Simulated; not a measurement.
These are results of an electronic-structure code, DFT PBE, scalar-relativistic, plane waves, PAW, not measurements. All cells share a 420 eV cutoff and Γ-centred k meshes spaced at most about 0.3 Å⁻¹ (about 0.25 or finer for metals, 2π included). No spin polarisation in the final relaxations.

These are static total energies at zero pressure. All come from trial cells, and lower structures may exist.

Question: Which of these relaxed structures of TiW3 is the lowest in energy?
A.

```
Ti W
1.0
     4.04138    0.00000    0.00000
     0.00000    4.04138    0.00000
     0.00000    0.00000    4.04138
Ti W
1 3
Direct
  0.50000 0.50000 0.50000
  0.50000 0.00000 0.00000
  0.00000 0.00000 0.50000
  0.00000 0.50000 0.00000
```

B.

```
Ti W
1.0
     2.78530    0.00000    0.00000
    -1.39265    2.41214    0.00000
     0.00000    0.00000    9.86879
Ti W
1 3
Direct
  0.33333 0.66667 0.50000
  0.33333 0.66667 0.00000
  0.66667 0.33333 0.24993
  0.66667 0.33333 0.75007
```

C.

```
Ti W
1.0
     2.65808   -4.61407    0.00000
     2.65808    4.61407    0.00000
     0.00000    0.00000    2.68098
Ti W
1 3
Direct
  0.50000 0.50000 0.50000
  0.00000 0.50000 0.00000
  0.00000 0.00000 0.50000
  0.50000 0.00000 0.00000
```

D.

```
Ti W
1.0
     1.59236   -2.25965    0.00000
     1.59236    2.25965    0.00000
     0.00000    0.00000    8.97294
Ti W
1 3
Direct
  0.50000 0.50000 0.50000
  0.50000 0.50000 0.00000
  0.00000 0.00000 0.24844
  0.00000 0.00000 0.75156
```

Answer: D. It has Ti and W ordered on bcc sites, space group Cmmm (No. 65); the next, C, with Ti and W ordered on fcc sites, space group Cmmm (No. 65), lies 254 meV/atom higher. Counting all near atoms (those within 1.25 times the shortest distance at each site; a plus sign parts nearer from farther groups), the lowest has Ti 8+6, W 8+6 and the next has Ti 4+8, W 4+8.

These runs have no spin–orbit coupling, which can matter for W. Cells relaxed within their symmetry can be saddle points. The Cmmm cell of TiW3 came from shaking the P-6m2 one. Some structure types and database cells were kept out of the candidates from the start, so a known form may be missing.

Timing: 4 of the runs behind this (PBE cell relaxation; inputs of 4 atoms) took 94 s to 18 min of wall time each, on one thread of Intel Xeon at 2.5 GHz (Skylake/Cascade Lake). Launch command: `dft run input.yaml --threads 1 --pin off --max-ram 2560MiB --backend cpu --events-out ev --progress --plain --runs-dir out`. The hosts were shared with other jobs. The program was a development build.
